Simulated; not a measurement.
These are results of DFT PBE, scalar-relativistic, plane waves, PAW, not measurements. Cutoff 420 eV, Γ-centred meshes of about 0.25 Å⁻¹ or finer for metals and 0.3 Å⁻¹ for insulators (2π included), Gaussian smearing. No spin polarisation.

Relaxed forms of Ga2PtS4:

Cell 1.

Space group P3m1 (No. 156). a = 3.602 Å, b = 3.602 Å, c = 15.123 Å, α = 90.00°, β = 90.00°, γ = 120.00°
| atom | site | symmetry | x | y | z |
| --- | --- | --- | --- | --- | --- |
| Ga | 1b | 3m. | 0.3333 | 0.6667 | 0.4183 |
| Ga | 1b | 3m. | 0.3333 | 0.6667 | 0.5817 |
| Pt | 1a | 3m. | 0.0000 | 0.0000 | 0.0000 |
| S | 1c | 3m. | 0.6667 | 0.3333 | 0.9197 |
| S | 1b | 3m. | 0.3333 | 0.6667 | 0.0803 |
| S | 1a | 3m. | 0.0000 | 0.0000 | 0.3458 |
| S | 1a | 3m. | 0.0000 | 0.0000 | 0.6542 |

Cell 2.

Space group P-3m1 (No. 164). a = 3.774 Å, b = 3.774 Å, c = 12.856 Å, α = 90.00°, β = 90.00°, γ = 120.00°
| atom | site | symmetry | x | y | z |
| --- | --- | --- | --- | --- | --- |
| Ga | 2d | 3m. | 0.6667 | 0.3333 | 0.2725 |
| Pt | 1a | -3m. | 0.0000 | 0.0000 | 0.0000 |
| S | 2d | 3m. | 0.3333 | 0.6667 | 0.3498 |
| S | 2d | 3m. | 0.6667 | 0.3333 | 0.0914 |

Question: Order them by Kohn–Sham gap, widest first, and say which is lowest in energy.

Answer: Gaps on the mesh: 1.53 eV for cell 1, none for cell 2. Lowest in energy is cell 1; cell 2 lies 105 meV/atom higher. The lowest form also has the widest gap. Counting S atoms around Ga and Pt (those within 1.25 times the shortest such distance or 1.15 times the sum of covalent radii): cell 1 (P3m1, 24.3 Å³/atom) has Ga 3, Pt 6; cell 2 (P-3m1, 22.7 Å³/atom) has Ga 4, Pt 6.

Gaps are read on each cell's k mesh and can be smaller between its points; Kohn–Sham gaps at this level usually fall short of measured ones, and a small gap can close altogether. Weakly bound directions are ill-defined at this level, which has no dispersion term (P3m1, P-3m1), and this can change margins and order among such cells. Spin–orbit coupling, which can matter for Pt, is left out. Trial moments fell under 0.15 μB along the way in P-3m1; another start might hold them. With atoms moved at random, cell 1 came back. Cell 2 had no clear such test and can be a saddle point. Some types were kept out of the candidates beforehand, so the set may lack a known form.

Wall time of the runs, where recorded: PBE single point (2 runs, 7 atoms), 22 s each on one thread; PBE cell relaxation (2 runs, 7 atoms), 59 s to 3.2 min each on one thread; PBE phonon run, 20 min on 3 threads. They ran on Arm Neoverse V1. Launch command of the longest: `dft run input.yaml --threads 3 --pin off --max-ram 7680MiB --backend cpu --events-out ev --progress --plain --runs-dir out`. Each time covers all that its run computed. The hosts were shared with other jobs. The program was a development build.
